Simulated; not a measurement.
Computed with an electronic-structure code, DFT PBE, scalar-relativistic, plane waves, PAW. All cells share a 420 eV cutoff and Γ-centred k meshes spaced at most about 0.3 Å⁻¹ (about 0.25 or finer for metals, 2π included). No spin polarisation in the final relaxations.

All energies are static (0 K, no zero-point motion). All come from trial cells, and lower structures may exist.

Question: Order these relaxed structures of Sc₃Cu by energy, lowest first, with the energy over the lowest of them.
A.

```
Sc Cu
1.0
     3.33143    0.00000    0.00000
    -1.66572    2.88511    0.00000
     0.00000    0.00000    9.12465
Sc Cu
3 1
Cartesian
  1.6657 0.9617 1.9470
  1.6657 0.9617 7.1777
  0.0000 1.9234 4.5623
  0.0000 0.0000 0.0000
```

B.

```
Sc Cu
1.0
     0.00000    3.45075    3.45075
     3.45075    0.00000    3.45075
     3.45075    3.45075    0.00000
Sc Cu
3 1
Direct
  0.25000 0.25000 0.25000
  0.75000 0.75000 0.75000
  0.50000 0.50000 0.50000
  0.00000 0.00000 0.00000
```

C.

```
Sc Cu
1.0
     5.96583    0.00000    0.00000
    -2.98292    5.16656    0.00000
     0.00000    0.00000    2.82724
Sc Cu
3 1
Direct
  0.50000 0.00000 0.00000
  0.00000 0.50000 0.00000
  0.50000 0.50000 0.00000
  0.00000 0.00000 0.00000
```

D.

```
Sc Cu
1.0
     4.34503    0.00000    0.00000
     0.00000    4.34503    0.00000
     0.00000    0.00000    4.34503
Sc Cu
3 1
Direct
  0.00000 0.50000 0.50000
  0.50000 0.00000 0.50000
  0.50000 0.50000 0.00000
  0.00000 0.00000 0.00000
```

Answer: A (0 meV/atom), D (25 meV/atom), B (99 meV/atom), C (488 meV/atom). Forms: A Sc and Cu ordered on dhcp sites, P-6m2; D Cu3Au (L1_2) type, Pm-3m; B BiF3 (D0_3) type, Fm-3m; C P6/mmm. Counting all near atoms (those within 1.25 times the shortest distance at each site; a plus sign parts nearer from farther groups; a slash parts the counts of unlike sites): A has Sc 12/3+9, Cu 6+6; D has Sc 12, Cu 12; B has Sc 8+6, Cu 8+6; C has Sc 8, Cu 8.

A magnetic state wasn't ruled out in cells without spin, among them Pm-3m, P6/mmm. Cells relaxed within their symmetry can be saddle points. Some types were kept out of the candidates beforehand, so the set may lack a known form.

Timing: 4 of the runs behind this (PBE cell relaxation; inputs of 4 atoms) took 47 s to 2.6 min of wall time each, on one thread of Intel Xeon at 2.7 GHz. Launch command: `dft run input.yaml --threads 1 --pin off --max-ram 2560MiB --backend cpu --events-out ev --progress --plain --runs-dir out`. The hosts were shared, and the program was a development build.
